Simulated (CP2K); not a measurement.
The system is AlCl.

```xyz
2
Lattice="4.0286 0.0000 0.0000 2.0143 3.4889 0.0000 2.0143 1.1630 3.2893" Properties=species:S:1:pos:R:3 pbc="T T T"
Al    4.0286    2.3259    1.6447
Cl    0.0000    0.0000    0.0000
```

The cell was built by a generator and needn't be a form met in nature.

Base run:

* Program: CP2K 2026.2
* Functional: PBE
* Potentials or basis: all electrons (GAPW); pob-TZVP-rev2 basis
* Density cutoff: 6803 eV
* k mesh: 8 × 8 × 8
* Occupations: fermi-dirac, width 0.05 eV
* Spin: no spin polarisation

Its results: band gap on the k mesh 0.05 eV, direct; pressure 5.6 GPa.

Task: The run is repeated on the same cell with these changes: potentials or basis from all electrons (GAPW); pob-TZVP-rev2 basis to all electrons (GAPW); pob-DZVP-rev2 basis; basis sets from Al pob-TZVP-rev2, Cl pob-TZVP-rev2 to Al pob-DZVP-rev2, Cl pob-DZVP-rev2. What comes out?

Result: Band gap on the k mesh 0.10 eV, direct; pressure 6.5 GPa.

Caveats: the basis of atomic orbitals isn't converged, which shifts pressures, moduli and gaps.

A k mesh can miss the band edges.

Time and hardware: of two timed runs behind this (PBE single point; inputs of 2 atoms), the shorter took 13 s of wall time and the longer 17 s, on one thread of Arm Neoverse V2. Launch command: `OMP_NUM_THREADS=1 cp2k.psmp -i alcl_scf.inp -o alcl_scf.out`. The hosts were shared, so the times are rough.
